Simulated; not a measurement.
Theory: DFT PBE, scalar-relativistic, plane waves, PAW. Settings: cutoff 420 eV, Γ-centred meshes spaced at most about 0.3 Å⁻¹ (2π included), Gaussian smearing. No spin polarisation.

Energies over the elements count from the elements' standard structures at the same level, with no fitted energy shifts.

Temperature and zero-point effects are left out. Kohn–Sham gaps at this level usually fall short of measured ones. The reference form of S is held partly by dispersion forces, which this level lacks.

The competitors are the elements and 16 reference phases of this chemical system (from databases or known types, among them Cd2S, CdS, CdS2, Mg15Cd, Mg2Cd, Mg3Cd, Mg5Cd, Mg7Cd), relaxed at the same level; other known phases may be missing.

Task: Propose a crystal containing Mg, Cd and S that lies within 0.1 eV/atom of the hull of database phases or under it, with a gap near 2.2 eV.

Result: Mg3Cd2S5, space group I-4m2 (No. 119), at -1.120 eV/atom against the elements, with a gap of 2.22 eV on its mesh. Around Mg on a site of symmetry 2mm lie 4 S at 2.47–2.48 Å; around Mg on a site of symmetry -4m2 lie 4 S at 2.47 Å; Cd has 4 S at 2.56 Å; around S on a site of symmetry 2mm lie 2 Mg at 2.47 Å and 2 Cd at 2.56 Å; 2 more sites not described.

```cif
data_structure
_symmetry_space_group_name_H-M 'I-4m2'
_symmetry_Int_Tables_number 119
_cell_length_a 4.1000
_cell_length_b 4.1000
_cell_length_c 28.8137
_cell_angle_alpha 90.000
_cell_angle_beta 90.000
_cell_angle_gamma 90.000
_cell_volume 484.36
loop_
_atom_site_label
_atom_site_type_symbol
_atom_site_symmetry_multiplicity
_atom_site_Wyckoff_symbol
_atom_site_fract_x
_atom_site_fract_y
_atom_site_fract_z
_atom_site_occupancy
Mg1 Mg 4 e 0.50000 0.50000 0.20182 1
Mg2 Mg 2 b 0.50000 0.50000 0.00000 1
Cd1 Cd 4 e 0.50000 0.50000 0.39907 1
S1 S 4 f 0.50000 0.00000 0.34590 1
S2 S 4 f 0.00000 0.50000 0.45226 1
S3 S 2 c 0.00000 0.50000 0.25000 1
```

The lowest competing mixture:

```csv
phase,space group,source,share of atoms,ΔE_f (eV/atom)
CdS,P6_3mc (No. 186),COD,0.4000,-0.660
MgS,Fm-3m (No. 225),textbook type,0.6000,-1.444
```

The candidate lies 10 meV/atom above it (11 meV/atom from unrounded values). The candidate matches no cell in the subsets of the Crystallography Open Database and the Materials Project at hand. That margin is within the range where metastable phases are often made. Whether it is a true minimum wasn't tested by phonons. The answer needn't be unique; the calculation gave this one.
